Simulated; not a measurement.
Method: DFT PBE, scalar-relativistic, plane waves, PAW. Settings: cutoff 420 eV, Γ-centred meshes spaced at most about 0.3 Å⁻¹, and about 0.25 Å⁻¹ or finer for metals (2π included), Gaussian smearing. No spin polarisation.

Each guess is relaxed in cell and atoms at zero pressure, on a coarse mesh first where it starts far from rest and then on a converged one. The steps can't lower the symmetry of the start, but it can rise. Energies are static (0 K, no zero-point motion).

Two unrelaxed guesses for Zr₃NbTe₂:

A.

```yaml
crystal:
  lattice:
    - [6.38381, 0.00000, 0.00000]
    - [-3.19191, 5.52855, 0.00000]
    - [0.00000, 0.00000, 3.58866]
  atoms:
    - { symbol: Zr, position: [0.50000, 0.00000, 0.50000] }
    - { symbol: Zr, position: [0.50000, 0.50000, 0.50000] }
    - { symbol: Zr, position: [0.00000, 0.50000, 0.50000] }
    - { symbol: Nb, position: [0.00000, 0.00000, 0.00000] }
    - { symbol: Te, position: [0.33333, 0.66667, 0.00000] }
    - { symbol: Te, position: [0.66667, 0.33333, 0.00000] }
```

B.

```yaml
crystal:
  lattice:
    - [4.28757, 0.00000, 0.00000]
    - [-2.14379, 3.71315, 0.00000]
    - [0.00000, 0.00000, 8.78012]
  atoms:
    - { symbol: Zr, position: [0.33333, 0.66667, 0.50000] }
    - { symbol: Zr, position: [0.66667, 0.33333, 0.50000] }
    - { symbol: Zr, position: [0.00000, 0.00000, 0.00000] }
    - { symbol: Nb, position: [0.00000, 0.00000, 0.50000] }
    - { symbol: Te, position: [0.00000, 0.00000, 0.73486] }
    - { symbol: Te, position: [0.00000, 0.00000, 0.26514] }
```

Question: Where do they end, and which end is lower?

Answer: A ends lower, by 0.63 eV/atom. A: P6/mmm at 21.1 Å³/atom → P6/mmm at 23.6 Å³/atom; B: P6/mmm at 23.3 Å³/atom → P6/mmm at 37.8 Å³/atom. Counting Te atoms around Nb and Zr (those within 1.25 times the shortest such distance or 1.15 times the sum of covalent radii; the shortest distance is added where it is long for a bond; a slash parts the counts of unlike sites), the end of A has Zr 4, Nb 6 and the end of B has Zr 2/6 from 3.9 Å, Nb 2. End of A. Conventional cell: a = 5.834 Å, c = 4.795 Å. Zr has 4 Zr at 2.92 Å, 4 Te at 2.93 Å and 4 Nb at 3.78 Å; Nb has 6 Te at 3.37 Å and 12 Zr at 3.78 Å; around Te lie 6 Zr at 2.93 Å, 3 Te at 3.37 Å and 3 Nb at 3.37 Å. End of B. Conventional cell: a = 4.914 Å, c = 10.840 Å. Zr on a site of symmetry -6m2 is surrounded by 3 Zr at 2.84 Å and 3 Nb at 2.84 Å; Nb is surrounded by 2 Te at 2.74 Å and 6 Zr at 2.84 Å; Te is surrounded by 1 Zr at 2.68 Å and 1 Nb at 2.74 Å; 1 more site not described.

Ends held by symmetry can be saddle points. Neither end is the lowest form computed: that has space group P6mm (No. 183) and lies 14 meV/atom below the better end. Even the lowest of the cells shown lies +0.15 eV/atom against the elements. These runs have no spin–orbit coupling, which can matter for Te. Some types were kept out of the candidates beforehand, so the set may lack a known form.
